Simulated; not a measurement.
Input and command of a plane-wave DFT calculation:

```yaml
crystal:
  lattice:
    - [0.0, 3.5929608495, 3.5929608495]
    - [3.5929608495, 0.0, 3.5929608495]
    - [3.5929608495, 3.5929608495, 0.0]
  atoms:
    - { symbol: V, position: [0.5, 0.5, 0.5], spin: 2.0 }
    - { symbol: V, position: [0.25, 0.25, 0.25], spin: 2.0 }
    - { symbol: V, position: [0.75, 0.75, 0.75], spin: 2.0 }
    - { symbol: I, position: [0.0, 0.0, 0.0] }
basis:
  ecutwfc: 420
kpoints:
  mp_grid: { grid: [4, 4, 4] }
hamiltonian:
  xc: pbe
scf:
  occupations: { method: gaussian, width: 0.1 }
  lower_state_search: "off"
output:
  forces: true
  stress: true
  eigenvalues: true
  populations: true
magnetization:
  spin_polarized: true
```

```bash
dft run input.yaml --threads 1 --pin off --max-ram 2560MiB --backend cpu --events-out ev --progress --plain --runs-dir out
```

Processor: Arm Neoverse V2, 1 thread, on a host shared with other jobs.

**Question.** Estimate time, memory and problem size.

**Answer.** About 8.9 s on 1 thread of Arm Neoverse V2, with other jobs on the host, peak memory 0.38 GiB. It solves 38 bands at 8 k points (the mesh reduced by the symmetry that the task leaves, which can be less than the crystal's) with about 1837 plane waves, in 24 SCF iterations.
